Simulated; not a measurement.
A single-point run of the program (plane waves, PAW) on a free-standing Janus 2H monolayer of MoOTe, with the lines that name the functional removed. The cell was relaxed with r2SCAN and then strained (xy shear, engineering strain (angle) +4.0 %), with the atoms relaxed again with r2SCAN; k points keep the names of the unstrained zone.

```yaml
crystal:
  lattice:
    - [3.18225, 0.06364, 0.00000]
    - [-1.53601, 2.72408, 0.00000]
    - [0.00000, 0.00000, 30.43320]
  atoms:
    - { symbol: Mo, position: [0.33065, 0.66688, 0.30579] }
    - { symbol: O, position: [0.66905, 0.33341, 0.33983] }
    - { symbol: Te, position: [0.66697, 0.33304, 0.24157] }
```
Two periodic directions, a and b.

```
Pseudopotential: Mo, paw, valence charge 14, recommended cutoff 420 eV
Pseudopotential: O, paw, valence charge 6, recommended cutoff 420 eV
Pseudopotential: Te, paw, valence charge 16, recommended cutoff 420 eV
Crystal: 3 atoms, lattice volume = 266.792 Å³
Basis set: ecut = 420 eV, 5243 PW (Γ)
Bands: 22, of which v1, the nominal top of the filled ones, is band 18 counted from 1 (17 counted from 0)
Symmetry: 1 space group operations
Space group: P1 (ITA 1)
k-points: 74 of 144 (time reversal used)
preconditioner: auto → Resta (q_TF=auto, 1.954 Å⁻¹)  ε∞=2.3  [insulator: Δε(μ)=0.323 eV  σ=0.020 eV  ℏωp=9.6 eV]
SCF 1 converged in 9 iterations: F = -12503.096920 eV  dr2 = 5.21e-8
SCF converged after 9 iterations
Free energy (F): -12503.096920 eV
Internal energy: -12503.096895 eV  (E = F + TS)
E sigma→0 (E₀):  -12503.096907 eV
Entropy (-TS):   -0.000025 eV (-0.008 meV/atom)
Fermi energy:    -4.522286 eV
--- Per-component energies (eV) ---
  E_band       = -1005.209172
  E_kinetic    = 796.372008
  E_local      = -84315.381883
  E_nonlocal   = -119.626909
  E_hartree    = 41809.775132
  E_xc         = -381.726358
  E_vxc        = -427.524992
  E_paw        = -8021.035909
  E_vpaw       = -558.610585
  E_ewald      = 37728.524770
  E_smearing   = -0.000025
--- Forces (eV/Å), atoms counted from 1 ---
  atom   1  Mo    -0.02290    -0.00010      0.12067
  atom   2  O       0.01002    -0.00017      0.18894
  atom   3  Te      0.01289      0.00027    -0.30972
--- 2D stress c σ (N/m, compression-positive) ---
        1.277392      -2.080591       0.000000
       -2.080591       1.389553       0.000000
        0.000000       0.000000       0.000000
  P = ½ c Tr σ = 1.3335 N/m
--- Band table (eV; the first three rows and the last of 74) ---
  k-point 0: bands = […, -10.0897, -9.8658, -8.9510, -6.2288, -5.9036, -4.6244, -2.9702 (-2.9702°), -2.7041 (-2.7041°), -2.1327, -1.1922]
  k-point 1: bands = […, -10.1206, -9.8822, -8.8256, -6.3644, -6.0720, -4.7206, -2.9519 (-2.9519°), -2.7096 (-2.7096°), -2.0358, -1.6747]
  k-point 2: bands = […, -10.2327, -9.8018, -8.5546, -7.0047, -6.2951, -5.0722, -3.2116, -2.7755, -2.5064, -1.5852]
  k-point 73: bands = […, -10.6635, -9.7589, -9.3124, -7.5819, -6.5140, -5.6941, -4.2240, -3.3166, -2.3836, -1.5907]
```

The file bands.tsv (bands near the Fermi energy, numbered from 0, rounded):
```tsv
# k_distance	band_13	band_14	band_15	band_16	band_17	band_18	band_19	band_20	band_21
# fermi_ev = -4.522286
# [0, 0, 0] at k_distance = 0.000000
# [0.5, 0, 0] at k_distance = 1.120710
# [0.3333333333, 0.3333333333, 0] at k_distance = 1.790560
# [0.4333333333, 0.1333333333, 0] at k_distance = 2.192470
# levels_relative_to = fermi_ev
0.000	-5.344	-4.429	-1.706	-1.381	-0.102	1.552	1.818	2.390	3.330
1.121	-4.991	-4.781	-3.340	-1.443	-1.271	0.260	1.268	2.035	3.236
1.791	-5.430	-4.902	-4.454	-2.908	-1.533	0.120	1.099	2.343	2.835
2.192	-5.174	-4.659	-3.260	-2.807	-1.065	0.206	1.233	2.220	2.447
```
In order the rows are Γ, M, K, (0.433, 0.133, 0).

Q: Which level of theory was used?
A. Hartree-Fock
B. LDA
C. PBE
D. r2SCAN

A: C. PBE. There is no exchange loop, so no exact exchange. The PBE gap is indirect, 0.22 eV (Γ to K), below the direct gap of 1.27 eV at k = (0.433, 0.133, 0). Within one family of functionals the choice rests on the size of the gap and stress, not on a line of the log.

Run as `dft run input.yaml --threads 4 --pin off --max-ram 5529MiB --backend cpu --events-out ev --progress --plain --runs-dir out`. It took 37 s on 4 threads of Intel(R) Xeon(R) Processor @ 2.50GHz (Skylake/Cascade Lake) (shared host); peak host memory 0.8 GiB.

No spin polarisation and no zero-point or thermal motion; the cell was built from a prototype and may be hypothetical.

No spin-orbit coupling is included; it can move band edges with weight on the heavy atoms by tenths of an eV.

For some runs the program warns that the potential is rough where the density is thin, which bears on empty states near the vacuum.
